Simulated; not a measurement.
**Structure optimisation: sodium, beta-Sn type**

Method: DFT, BLYP, plane waves (420 eV) with PAW, scalar-relativistic. The PAW files were generated under PBE, with cores re-solved for the functional.

k-point mesh 10×10×7, Fermi-Dirac smearing 0.1 eV, no spin polarisation. Cell and atoms relax.

Starting structure:

```
Na
1.0
    -3.30983    3.30983    1.80717
     3.30983   -3.30983    1.80717
     3.30983    3.30983   -1.80717
Na
2
Cartesian
  0.0000 0.0000 0.0000
  0.0000 3.3098 0.9036
```

What cell does the relaxation end in?

C2/c with a = 3.654 Å, b = 12.547 Å, c = 3.736 Å, β = 118.95°; 37.47 Å³ per atom against 39.59 at the start (-5.4 %).

The cell has left the beta-Sn structure type; it ends in C2/c.

How much energy does the relaxation gain?

60.9 meV per atom.

The k-point mesh keeps fewer symmetry operations than the starting structure has, so the cell can leave it.

Cost: the BLYP relaxation behind this (2 atoms in its input) took 48 s of wall time on 2 threads of Intel Xeon 6975P-C (Granite Rapids). The host was shared, so the time is rough. The program was a development build.
